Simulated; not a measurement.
Input

```yaml
crystal:
  lattice:
    - [2.4173881801, 0.0, 0.0]
    - [-1.2086940901, 2.0935195748, 0.0]
    - [0.0, 0.0, 3.9727704062]
  atoms:
    - { symbol: Ni, position: [0.3333333333, 0.6666666667, 0.25], spin: 0.629, spin_axis: [0, 0, 1] }
    - { symbol: Ni, position: [0.6666666667, 0.3333333333, 0.75], spin: 0.629, spin_axis: [0, 0, 1] }
hamiltonian:
  xc: lda
  pseudopotentials:
    kind: paw_fr
    paw:
      Ni: "pseudopotentials/Ni.paw"
basis:
  ecutwfc: 420
  fft_grid_basis: typed
kpoints:
  mp_grid: { grid: [15, 15, 8], shift: [0, 0, 0] }
magnetization:
  noncollinear: true
  spin_orbit: true
scf:
  occupations: { method: fermi_dirac, width: 0.05 }
```

Output

```
Warning: the record states the generating functional pbe (its physics header spells it `PBE`), which answers neither for hamiltonian.xc's functional nor for the lda family's — results may be inconsistent (PPs are generated against a specific XC)
Engine: dft, x86_64-unknown-linux-gnu
Pseudopotentials: kind: paw_fr
Pseudopotential: Ni, paw_fr, valence charge 18, recommended cutoff 420 eV (normal) 
Functional definition: SPW92
  exchange = slater_x
  correlation = pw_c
Crystal: 2 atoms, lattice volume = 20.106 Å³
Basis set: ecut = 420 eV, 379 PW (Γ)
Bands: 44, of which v1, the nominal top of the filled ones, is band 36 counted from 1 (35 counted from 0)
Symmetry: 12 space group operations + 12 with time reversal
Magnetic group: BNS 194.270 (UNI 1500), of the structure as read, at distance tolerance 2.7e-5 Å
k-points: 135 of 1800 (time reversal used)
Projection manifold: j_resolved (fully-relativistic pseudo-atomic orbitals)
Non-local potential: Ni, projectors of the file, l = 0: 3, l = 1: 4, l = 2: 6, l = 3: 2
PAW form: soft (Blöchl's): semilocal exchange-correlation on the pseudo side does not see the compensation charge
PAW frozen core: Ni, regenerated for the run's functional, and the local potential with it (the file was generated under x = pbe(κ = 0.804, μ = 0.2195149727645171), c = pbe(β = 0.06672455060314922))
PAW one-centre angular grid: Ni, 590 points (default); XC on 64 Gauss nodes
Initial density: superposition of atomic densities (chi_scale 0.1, normalization cell)
Starting moments: Σ|m| = 1.258 μB on 2 of 2 sites
Initial wavefunctions: pseudopotential atomic-orbital guess
Functional: x = slater, c = lda
iter 1 solved again at ethr=6.21e-5 eV; its pass at ethr=3.10e-3 eV (dr2=2.23e-2 eV) is discarded
SCF iter   1: F=—  HF=-11547.303095 eV  |F-HF|=—  |Δ(HF+E_count)|=         —  Δρ=2.95e-2  dr2=2.61e-2  dr2_m=4.02e-2  ethr=6.21e-5  |M|=1.20e0 ∫|m|=1.24e0 μB  |m|>n=0.0e0 m-floor=0.0e0 τ_xc=4.5e-49  β_m=1.00  ⟨swp⟩=2.0  Hψ=38916  notcnv=0
SCF iter   2: F=—  HF=-11547.290375 eV  |F-HF|=—  |Δ(HF+E_count)|=   1.27e-2  Δρ=1.13e-2  dr2=1.21e-2  dr2_m=1.27e-3  ethr=6.21e-5  |M|=1.19e0 ∫|m|=1.27e0 μB  |m|>n=0.0e0 m-floor=0.0e0 τ_xc=1.4e-21  β_m=1.00  ⟨swp⟩=2.0  Hψ=11933  notcnv=0  defer=1
SCF iter   3: F=—  HF=-11547.298828 eV  |F-HF|=—  |Δ(HF+E_count)|=   8.45e-3  Δρ=8.12e-3  dr2=6.20e-3  dr2_m=5.30e-4  ethr=3.35e-5  |M|=1.20e0 ∫|m|=1.29e0 μB  |m|>n=0.0e0 m-floor=0.0e0 τ_xc=2.3e-21  β_m=1.00  ⟨swp⟩=2.0  Hψ=7213  notcnv=0  defer=55
SCF iter   4: F=—  HF=-11547.307435 eV  |F-HF|=—  |Δ(HF+E_count)|=   8.61e-3  Δρ=3.89e-3  dr2=1.70e-3  dr2_m=1.33e-4  ethr=1.72e-5  |M|=1.20e0 ∫|m|=1.30e0 μB  |m|>n=0.0e0 m-floor=0.0e0 τ_xc=2.9e-21  β_m=1.00  ⟨swp⟩=2.0  Hψ=11341  notcnv=0  defer=55
SCF iter   5: F=—  HF=-11547.311143 eV  |F-HF|=—  |Δ(HF+E_count)|=   3.71e-3  Δρ=2.57e-3  dr2=7.38e-4  dr2_m=1.64e-4  ethr=4.72e-6  |M|=1.21e0 ∫|m|=1.31e0 μB  |m|>n=0.0e0 m-floor=0.0e0 τ_xc=3.3e-21  β_m=1.00  ⟨swp⟩=1.0  Hψ=5885  notcnv=0  defer=55
SCF iter   6: F=—  HF=-11547.313159 eV  |F-HF|=—  |Δ(HF+E_count)|=   2.02e-3  Δρ=1.48e-3  dr2=9.10e-5  dr2_m=1.00e-4  ethr=2.05e-6  |M|=1.22e0 ∫|m|=1.32e0 μB  |m|>n=0.0e0 m-floor=0.0e0 τ_xc=3.5e-21  β_m=1.00  ⟨swp⟩=1.0  Hψ=5875  notcnv=0  defer=55
SCF iter   7: F=—  HF=-11547.314280 eV  |F-HF|=—  |Δ(HF+E_count)|=   1.12e-3  Δρ=1.17e-3  dr2=1.21e-6  dr2_m=6.28e-5  ethr=2.53e-7  |M|=1.22e0 ∫|m|=1.32e0 μB  |m|>n=0.0e0 m-floor=0.0e0 τ_xc=3.7e-21  β_m=1.00  ⟨swp⟩=2.0  Hψ=10732  notcnv=0  defer=55
SCF iter   8: F=—  HF=-11547.314980 eV  |F-HF|=—  |Δ(HF+E_count)|=   7.00e-4  Δρ=8.98e-4  dr2=1.69e-6  dr2_m=3.72e-5  ethr=3.37e-9  |M|=1.23e0 ∫|m|=1.33e0 μB  |m|>n=0.0e0 m-floor=0.0e0 τ_xc=3.8e-21  β_m=1.00  ⟨swp⟩=2.3  Hψ=11313  notcnv=0  defer=55
SCF iter   9: F=—  HF=-11547.315433 eV  |F-HF|=—  |Δ(HF+E_count)|=   4.53e-4  Δρ=7.18e-4  dr2=2.34e-7  dr2_m=2.38e-5  ethr=3.37e-9  |M|=1.23e0 ∫|m|=1.33e0 μB  |m|>n=0.0e0 m-floor=0.0e0 τ_xc=3.9e-21  β_m=0.30  ⟨swp⟩=2.1  Hψ=10898  notcnv=0  defer=55
Mixer restart at iter 9: flushing history
spin-set hold released at iteration 9 (site moments contracting): the magnetisation degrees of freedom join the quasi-Newton model from the next iteration; the mixer history was flushed
SCF iter  10: F=—  HF=-11547.315790 eV  |F-HF|=—  |Δ(HF+E_count)|=   3.56e-4  Δρ=1.04e-3  dr2=1.34e-7  dr2_m=5.01e-5  ethr=2.78e-10  |M|=1.23e0 ∫|m|=1.34e0 μB  |m|>n=0.0e0 m-floor=0.0e0 τ_xc=4.0e-21  β_m=0.54  ⟨swp⟩=4.0  Hψ=20122  notcnv=0
SCF iter  11: F=—  HF=-11547.316190 eV  |F-HF|=—  |Δ(HF+E_count)|=   4.00e-4  Δρ=9.92e-4  dr2=5.84e-7  dr2_m=4.53e-5  ethr=2.78e-10  |M|=1.24e0 ∫|m|=1.35e0 μB  |m|>n=0.0e0 m-floor=0.0e0 τ_xc=4.0e-21  β_m=0.82  ⟨swp⟩=4.1  Hψ=21573  notcnv=0
SCF iter  12: F=—  HF=-11547.316202 eV  |F-HF|=—  |Δ(HF+E_count)|=   1.29e-5  Δρ=4.48e-4  dr2=2.13e-5  dr2_m=9.62e-8  ethr=3.71e-10  |M|=1.24e0 ∫|m|=1.35e0 μB  |m|>n=0.0e0 m-floor=0.0e0 τ_xc=4.1e-21  β_m=0.53  ⟨swp⟩=3.0  Hψ=14045  notcnv=0  defer=71
SCF iter  13: F=—  HF=-11547.316198 eV  |F-HF|=—  |Δ(HF+E_count)|=   4.35e-6  Δρ=1.47e-4  dr2=2.28e-6  dr2_m=2.58e-7  ethr=3.71e-10  |M|=1.24e0 ∫|m|=1.35e0 μB  |m|>n=0.0e0 m-floor=0.0e0 τ_xc=4.1e-21  β_m=0.40  ⟨swp⟩=3.0  Hψ=13635  notcnv=0  defer=71
SCF iter  14: F=—  HF=-11547.316198 eV  |F-HF|=—  |Δ(HF+E_count)|=   4.10e-7  Δρ=3.20e-5  dr2=1.07e-7  dr2_m=1.66e-8  ethr=3.71e-10  |M|=1.24e0 ∫|m|=1.35e0 μB  |m|>n=0.0e0 m-floor=0.0e0 τ_xc=4.1e-21  β_m=0.70  ⟨swp⟩=2.1  Hψ=10909  notcnv=0  defer=71
SCF iter  15: F=-11547.316198 eV  HF=-11547.316198 eV  |F-HF|=1.10e-9  |Δ(HF+E_count)|=   1.58e-8  Δρ=3.57e-6  dr2=1.28e-9  dr2_m=1.88e-10  ethr=2.78e-10  |M|=1.24e0 ∫|m|=1.35e0 μB  |m|>n=0.0e0 m-floor=0.0e0 τ_xc=4.1e-21  ⟨swp⟩=2.9  Hψ=12853  notcnv=0
SCF 1 converged in 15 iterations: F = -11547.316198 eV  dr2 = 1.28e-9
SCF converged after 15 iterations
Magnetization: |M| = 1.2402 μB,  M = (+0.0000, -0.0000, +1.2402) μB
Absolute magnetization: 1.3531 μB (∫|m|, with the PAW one-centre terms)
  site 0: m = (-0.0000, +0.0000, +0.6452) μB, |m| = 0.6452 μB  (R = 1.00 Å)
  site 1: m = (-0.0000, +0.0000, +0.6452) μB, |m| = 0.6452 μB  (R = 1.00 Å)
Free energy (F): -11547.316198 eV
Harris-Foulkes:  -11547.316198 eV  (|F-HF|=1.10e-9)
Internal energy: -11547.284355 eV  (E = F + TS)
E sigma→0 (E₀):  -11547.300276 eV
Entropy (-TS):   -0.031843 eV (-15.922 meV/atom)
Fermi energy:    19.616219 eV
--- Per-component energies (eV) ---
  E_band       = -515.336228
  E_kinetic    = 568.944782
  E_local      = -6615.897088  (includes V_loc(G=0)·N_el)
  E_nonlocal   = 1275.323434
  E_hartree    = 2762.409148
  E_xc         = -170.831875
  E_vxc        = -221.177375  (∫ρ·V_xc dr)
  E_paw        = -3124.689471  (= ΣΔE_a)
  E_vpaw       = -1047.353204  (= ΣTr[D̂ρ^β])
  E_aug_tail   = 0.001142  (compensation charges beyond the density's cutoff)
  E_ewald      = -6243.417228
  E_core_change = 0.872800  (= ΣΔE_core)
  E_smearing   = -0.031843  (= −TS)
  E_closure    = -0.000000  (closes the sum)
  Σ components = -11547.316198   (vs F -11547.316198, Δ=0.00e0)
```

Launched by

```sh
dft run input.yaml --threads 2 --pin off --max-ram 5120MiB --backend cpu --events-out ev --progress --plain --runs-dir out
```

On 2 threads of Intel(R) Xeon(R) 6975P-C (Granite Rapids) (shared host) this took about 13 s of wall time and 25 s of CPU time.
